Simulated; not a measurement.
**Pressure against volume in Si₅PdW₂**

The structure comes from a proposed guess, relaxed at this level; another structure or a mixture of phases may lie lower.

Method: DFT PBE, scalar-relativistic, plane waves, PAW. Plane waves to 420 eV, a 10×10×4 mesh through Γ for the 8-atom cell and 0.10 eV Gaussian smearing; no spin polarisation.

```cif
data_structure
_symmetry_space_group_name_H-M 'P4/mmm'
_symmetry_Int_Tables_number 123
_cell_length_a 3.2458
_cell_length_b 3.2458
_cell_length_c 10.6919
_cell_angle_alpha 90.000
_cell_angle_beta 90.000
_cell_angle_gamma 90.000
_cell_volume 112.64
loop_
_atom_site_label
_atom_site_type_symbol
_atom_site_symmetry_multiplicity
_atom_site_Wyckoff_symbol
_atom_site_fract_x
_atom_site_fract_y
_atom_site_fract_z
_atom_site_occupancy
Si1 Si 2 h 0.50000 0.50000 0.87758 1
Si2 Si 2 g 0.00000 0.00000 0.74951 1
Si3 Si 1 b 0.00000 0.00000 0.50000 1
Pd1 Pd 1 a 0.00000 0.00000 0.00000 1
W1 W 2 h 0.50000 0.50000 0.64180 1
```

The cell was set to several volumes, with shape and atoms relaxed at each where symmetry leaves them free. Pressure is positive in compression, and energies count from the lowest row. No row has a gap on its mesh.

```tsv
row	V (Å³/atom)	P (GPa)	ΔE (meV/atom)
1	12.391	32.21	150.8
2	12.813	?	?
3	13.236	13.40	33.3
4	13.658	6.13	7.8
5	14.080	0.00	0.0
6	14.503	-5.14	7.0
7	14.925	-9.43	26.4
8	15.489	-14.04	68.0
```

Problem. Find B = −V·ΔP/ΔV from rows 4 and 6 and from rows 1 and 3, and from the two its slope B′ and its value B0 at zero pressure.

Solution. Rows 4 and 6 give −(13.658 + 14.503)/2 × (-5.14 − (6.13))/(14.503 − 13.658) = 187.8 GPa at a mean pressure of 0.50 GPa. Rows 1 and 3 give −(12.391 + 13.236)/2 × (13.40 − (32.21))/(13.236 − 12.391) = 285.2 GPa at a mean pressure of 22.80 GPa. So B′ = (285.2 − 187.8)/(22.80 − (0.50)) = 4.37 and B0 = 187.8 − 4.37 × (0.50) = 185.6 GPa. A third-order Birch–Murnaghan fit to all the energies gives B0 = 186.0 GPa and B′ = 4.8.

Problem. Estimate the pressure and energy of row 2.

Solution. From row 5, V0 = 14.080 × (1 + (0.00)/185.6) = 14.080 Å³/atom. Murnaghan's form P = (B0/B′)·[(V0/V)^B′ − 1] gives (185.6/4.37) × [(14.080/12.813)^4.37 − 1] = 21.66 GPa; the computed pressure is 22.02 GPa, so the estimate is off by -0.36 GPa. The work of compression from row 3, with the mean of the two pressures, gives ΔE = 33.3 + (21.66 + 13.40)/2 × (13.236 − 12.813)/160.2 × 1000 = 79.6 meV/atom (1 eV/Å³ = 160.2 GPa); the computed value is 79.7 meV/atom.

Spin–orbit coupling, which can matter for W, is left out. All volumes keep the k mesh of the relaxed cell. A later test with randomly moved atoms came back to the same energy, though modes that don't fit the test's cell weren't probed.

Wall time of the runs with 8 atoms in the input, where recorded: PBE fixed-volume relaxation (7 runs), 80 s to 1.7 min each; PBE cell relaxation (2 runs), 34 s to 3.2 min each. They ran on one thread of Intel Xeon at 2.7 GHz. Launch command: `dft run input.yaml --threads 1 --pin off --max-ram 2560MiB --backend cpu --events-out ev --progress --plain --runs-dir out`. Each time covers all that its run computed. The hosts were shared with other jobs. The program was a development build.
